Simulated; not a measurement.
CaPt$_{2}$ in the program, settings compared

Run with:

```bash
dft run input.yaml --threads 1 --pin off --max-ram 2560MiB --backend cpu --events-out ev --progress --plain --runs-dir out
```

input.yaml:

```yaml
crystal:
  lattice:
    - [0.0, 3.789385, 3.789385]
    - [3.789385, 0.0, 3.789385]
    - [3.789385, 3.789385, 0.0]
  atoms:
    - { symbol: Pt, position: [0.625, 0.625, 0.625] }
    - { symbol: Pt, position: [0.125, 0.625, 0.625] }
    - { symbol: Pt, position: [0.625, 0.625, 0.125] }
    - { symbol: Pt, position: [0.625, 0.125, 0.625] }
    - { symbol: Ca, position: [0.0, 0.0, 0.0] }
    - { symbol: Ca, position: [0.25, 0.25, 0.25] }
  symmetry: { tolerance: 0.0003 }
kpoints:
  mp_grid: { grid: [4, 4, 4], shift: [0, 0, 0] }
magnetization:
  spin_polarized: false
scf:
  occupations: { method: fermi_dirac }
hamiltonian:
  pseudopotentials: { kind: paw }
  xc: pbe
basis:
  ecutwfc: 420
output:
  forces: true
  stress: true
  eigenvalues: true
relax:
  max_steps: 40
  cell: {}
```

Origin of the cell: a known structure type with other elements, at an estimated volume, so it need not be a known compound.

The smearing width isn't typed, so it takes its default of 0.1 eV.

Output of this run (shortened):

```
Pseudopotentials: kind: paw
Pseudopotential: Pt, paw, valence charge 18, recommended cutoff 420 eV (normal), Pt.paw
Pseudopotential: Ca, paw, valence charge 10, recommended cutoff 420 eV (normal), Ca.paw
Functional definition: PBE
  exchange = pbe_x(kappa = kappa, mu = beta*pi^2/3)
  correlation = pbe_c(beta = beta)
Crystal: 6 atoms, lattice volume = 108.827 Å³
Basis set: ecut = 420 eV, 2109 PW (Γ), exchange–correlation on 72×72×72 points (8 copies of the dense FFT grid, shifted against one another)
Bands: 56, of which v1, the nominal top of the filled ones, is band 46 counted from 1 (45 counted from 0)
Symmetry: 48 space group operations
Space group: Fd-3m (ITA 227), of the structure as read, at distance tolerance 1.4e-3 Å
k-points: 8 of 64
[… 4 lines left out …]
Initial density: superposition of atomic densities (neutral atoms: chi_scale 0, normalization atom), corrected by the library's trained network
Functional: x = pbe(κ = 0.804, μ = 0.219515), c = pbe(β = 0.066725)
SCF iter   1: F=—  HF=-53731.464064 eV  Δρ=5.86e-3  dr2=8.94e-3
SCF iter   2: F=—  HF=-53731.466170 eV  Δρ=3.41e-3  dr2=5.87e-3
SCF iter   3: F=—  HF=-53731.465414 eV  Δρ=1.22e-3  dr2=7.08e-4  defer=2
SCF iter   4: F=—  HF=-53731.465339 eV  Δρ=1.36e-4  dr2=1.49e-5  defer=2
SCF iter   5: F=—  HF=-53731.465334 eV  Δρ=2.28e-5  dr2=4.66e-7  defer=2
SCF iter   6: F=-53731.465334 eV  HF=-53731.465334 eV  Δρ=5.63e-6  dr2=6.80e-8
relax step   1: F+E_penalty+E_count = -53731.465334 eV  Δ(F+E_penalty+E_count) = +0.000e0 eV  max|allowed force component| = 3.701e-17 eV/Å  Δτ_max = 0.0000 Å  P = +7.868 GPa  Ω = 108.827 Å³ […]
relax step   2: F+E_penalty+E_count = -53731.417324 eV  Δ(F+E_penalty+E_count) = +4.801e-2 eV  max|allowed force component| = 1.696e-17 eV/Å  Δτ_max = 0.0000 Å  P = -7.232 GPa  Ω = 121.996 Å³ […]
relax step   3: F+E_penalty+E_count = -53731.596726 eV  Δ(F+E_penalty+E_count) = -1.314e-1 eV  max|allowed force component| = 2.891e-17 eV/Å  Δτ_max = 0.0000 Å  P = -0.550 GPa  Ω = 115.049 Å³ […]
relax step   4: F+E_penalty+E_count = -53731.597681 eV  Δ(F+E_penalty+E_count) = -9.555e-4 eV  max|allowed force component| = 2.621e-17 eV/Å  Δτ_max = 0.0000 Å  P = -0.010 GPa  Ω = 114.584 Å³ […]
relax step   5: F+E_penalty+E_count = -53731.599217 eV  Δ(F+E_penalty+E_count) = -1.536e-3 eV  max|allowed force component| = 2.197e-17 eV/Å  Δτ_max = 0.0000 Å  P = -0.024 GPa  Ω = 114.584 Å³  stress off target by 2.45e-2 GPa […]
SCF 5 converged in 6 iterations: F = -53731.599217 eV  dr2 = 3.49e-13
basis re-selected at this cell: Δ(F+E_penalty+E_count) = -1.536e-3 eV, ΔP = -0.014 GPa vs the last step (what re-selecting the basis moved, of the pressure what is left beyond the Pulay corre […]
SCF converged after 6 iterations
Free energy (F): -53731.599217 eV
Harris-Foulkes:  -53731.599217 eV  (|F-HF|=7.28e-12)
Internal energy: -53731.510541 eV  (E = F + TS)
E sigma→0 (E₀):  -53731.554879 eV
Entropy (-TS):   -0.088676 eV (-14.779 meV/atom)
Fermi energy:    15.997873 eV
--- Per-component energies (eV) ---
  E_band       = -1133.962299
  E_kinetic    = 3112.097712
  E_local      = -9668.024111  (includes V_loc(G=0)·N_el)
  E_nonlocal   = 924.326536
  E_hartree    = 3671.027711
  E_xc         = -1325.325547
  E_vxc        = -1558.451528  (∫ρ·V_xc dr)
  E_paw        = -39533.294030  (= ΣΔE_a)
  E_vpaw       = -1285.967103  (= ΣTr[D̂ρ^β])
  E_aug_tail   = 0.000752  (compensation charges beyond the density's cutoff)
  E_ewald      = -10912.319565
  E_smearing   = -0.088676  (= −TS)
  Σ components = -53731.599217   (vs F -53731.599217, Δ=0.00e0)
--- Forces (eV/Å), atoms counted from 1 ---
  atom   1  Pt     0.000000    -0.000000     0.000000
  atom   2  Pt     0.000000    -0.000000    -0.000000
  atom   3  Pt     0.000000     0.000000     0.000000
  atom   4  Pt     0.000000     0.000000     0.000000
  atom   5  Ca    -0.000000     0.000000     0.000000
  atom   6  Ca     0.000000    -0.000000    -0.000000
  max |Σ_I F_I| component: 2.08e-17 eV/Å
--- Stress (GPa, compression-positive) ---
       -0.024456       0.000000       0.000000
        0.000000      -0.024456       0.000000
        0.000000      -0.000000      -0.024456
  P = ⅓ Tr σ = -0.0245 GPa (-0.245 kbar)
--- Relaxed structure (4 steps of the walk, 3 accepted, 1 SCFs on fresh bases) ---
  F+E_penalty+E_count = -53731.599217 eV   max|allowed force component| = 2.197e-17 eV/Å   (the final SCF, on the basis selected at the relaxed cell)
  cell:  # Å, volume = 114.5837 Å³
    - [0.0, 3.855058, 3.855058]
    - [3.855058, 0.0, 3.855058]
    - [3.855058, 3.855058, 0.0]
  atoms:
    - { symbol: Pt, position: [0.625, 0.625, 0.625] }
    - { symbol: Pt, position: [0.125, 0.625, 0.625] }
    - { symbol: Pt, position: [0.625, 0.625, 0.125] }
    - { symbol: Pt, position: [0.625, 0.125, 0.625] }
    - { symbol: Ca, position: [0.0, 0.0, 0.0] }
    - { symbol: Ca, position: [0.250000, 0.250000, 0.250000] }
```

The same input was run again with these changes:

1. `scf.lower_state_search` default → standard; `scf.eigensolver.kind` default → davidson; `accuracy` default → medium
2. `hamiltonian.pseudopotentials` { kind: paw } → { kind: paw, source: jth }
3. `kpoints.mp_grid.grid` [4, 4, 4] → [2, 2, 2]

| run | end | SCF iterations | volume (Å³/atom) | max force component (eV/Å) | moment (μB) | ΔE(σ→0) (meV/atom) |
| --- | --- | --- | --- | --- | --- | --- |
| base | converged | 34 | 19.10 | 0.000 | – | 0 |
| 1 | converged | 43 | 19.10 | 0.000 | – | 0.00 |
| 2 | converged | 39 | 19.13 | 0.000 | – | – |
| 3 | converged | 36 | 19.04 | 0.000 | – | 80.22 |

Energies are compared only where functional, datasets, charge and starting cell are the same.

Not properties of the system: run 3 (too coarse or loose: `kpoints.mp_grid.grid` = [2, 2, 2]).

Caveats of the base run: no moments, though an odd count or open d shells may carry them; no spin-orbit coupling, though heavy elements are present; the k mesh is coarse if the cell is a metal; the relaxation held the start's symmetry, so the end may be a saddle point.

Run 1: the end state was compared with a single point and may differ.
Run 2: the cutoff lies below the datasets' advice.

The base run took 16 s on 1 thread of Arm Neoverse V1, on a shared host, peak memory 0.38 GiB, from the program's own first density.
